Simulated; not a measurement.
Theory: DFT PBE, scalar-relativistic, plane waves, PAW. Settings: cutoff 420 eV, Γ-centred meshes spaced at most about 0.3 Å⁻¹, and about 0.25 Å⁻¹ or finer for metals (2π included), Gaussian smearing. No spin polarisation in the final relaxations.

Temperature and zero-point effects are left out. All come from trial cells, and lower structures may exist.

Question: Which of these relaxed structures of Mg3Te is the lowest in energy?
A.

```xyz
8
Lattice="4.9917 0.0000 0.0000 -2.4958 4.3229 0.0000 0.0000 0.0000 12.3086" Properties=species:S:1:pos:R:3 pbc="T T T"
Mg    0.0000    2.8819    1.5653
Mg    0.0000    2.8819   10.7433
Mg    2.4958    1.4410   10.7433
Mg    2.4958    1.4410    1.5653
Mg    0.0000    0.0000    0.0000
Mg    0.0000    0.0000    6.1543
Te    0.0000    0.0000    3.4564
Te    0.0000    0.0000    8.8522
```

B.

```xyz
4
Lattice="0.0000 3.7049 3.7049 3.7049 0.0000 3.7049 3.7049 3.7049 0.0000" Properties=species:S:1:pos:R:3 pbc="T T T"
Mg    1.8525    1.8525    1.8525
Mg    5.5574    5.5574    5.5574
Mg    3.7049    3.7049    3.7049
Te    0.0000    0.0000    0.0000
```

C.

```xyz
4
Lattice="4.7574 0.0000 0.0000 0.0000 4.7574 0.0000 0.0000 0.0000 4.3398" Properties=species:S:1:pos:R:3 pbc="T T T"
Mg    0.0000    2.3787    2.1699
Mg    2.3787    0.0000    2.1699
Mg    2.3787    2.3787    0.0000
Te    0.0000    0.0000    0.0000
```

D.

```xyz
4
Lattice="4.0184 0.0000 0.0000 -2.0092 3.4800 0.0000 0.0000 0.0000 8.0902" Properties=species:S:1:pos:R:3 pbc="T T T"
Mg    0.0000    0.0000    5.8287
Mg    0.0000    0.0000    2.2616
Mg    0.0000    2.3200    0.0000
Te    0.0000    2.3200    4.0451
```

Answer: C. It has Mg and Te ordered on fcc sites, space group P4/mmm (No. 123); the next, D, with space group P-6m2 (No. 187), lies 13 meV/atom higher. Counting Mg atoms around Te (those within 1.25 times the shortest such distance or 1.15 times the sum of covalent radii, 1.27 where that leaves under three), the lowest has Te 12 and the next has Te 6.

The k mesh leaves some 4 meV/atom of noise in the energy of each metallic cell. Spin–orbit coupling, which can matter for Te, is left out. Cells relaxed within their symmetry can be saddle points. Some structure types and database cells were kept out of the candidates from the start, so a known form may be missing.

Cost: 4 of the runs behind this (PBE cell relaxation; inputs of 4 to 8 atoms) took 37 s to 7.4 min of wall time each, on one thread of AMD EPYC (Zen 3). Launch command: `dft run input.yaml --threads 1 --pin off --max-ram 2560MiB --backend cpu --events-out ev --progress --plain --runs-dir out`. The hosts were shared, so the times are rough. The program was a development build.
